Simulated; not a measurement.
Write the native input for the program that does the following.

```
Task                : single point
Functional          : PBE
Potentials or basis : built-in PAW
Cutoff              : 420 eV (not typed: the program's choice for these potentials)
k mesh              : 6 × 6 × 6
Occupations         : gaussian, width 0.05 eV
Spin                : collinear spin, random start
Starting moments    : [-1.45, 0.0] μB
Hubbard terms       : Cr d U = 5 eV
Hubbard projectors  : ortho-atomic (the default)
Double counting     : fll (the default)
```

Crystal: CrTe.

```
Cr Te
1.0
     0.00000    2.98967    2.98967
     2.98967    0.00000    2.98967
     2.98967    2.98967    0.00000
Cr Te
1 1
Direct
  0.50000 0.50000 0.50000
  0.00000 0.00000 0.00000
```

The cell comes from a database or a generator and needn't be the stable form of this composition.

The input as run:

input.yaml

```yaml
crystal:
  lattice:
    - [0.0, 2.98966945, 2.98966945]
    - [2.98966945, 0.0, 2.98966945]
    - [2.98966945, 2.98966945, 0.0]
  atoms:
    - { symbol: Cr, position: [0.5, 0.5, 0.5], spin: -1.45 }
    - { symbol: Te, position: [0.0, 0.0, 0.0] }
hamiltonian:
  xc: pbe
  pseudopotentials: { kind: paw }
  hubbard: { sites: [{ species: Cr, l: d, u_eff: 5.0 }] }
magnetization:
  spin_polarized: true
kpoints:
  mp_grid: { grid: [6, 6, 6] }
scf:
  occupations: { method: gaussian, width: 0.05 }
output:
  forces: true
  stress: true
  eigenvalues: true
  write_density: true
  write_potential: true
  elf: true
  volumetric_format: npy
```

Potentials or basis: built-in PAW.

Launch:

```bash
$ dft run input.yaml --threads 2 --pin off --max-ram 5632MiB --backend cpu --events-out ev --progress --plain --runs-dir out
```

Results of the run:

* Pressure: -1.7 GPa
* Band gap on the k mesh: none (metal or under the smearing width)
* Net moment: -4.00 μB per cell
* Absolute moment: 5.05 μB per cell
* Site moments: Cr -4.20; Te +0.42 μB

Caveat: the magnetic or orbital state may not be the lowest; a cell with one magnetic atom can't hold antiferromagnetic order, which such compounds often take; the U is typed as a test and isn't derived for this compound.

Run time: 2.2 s on 2 threads of Arm Neoverse V2, with other jobs on the host, peak memory 0.35 GiB.
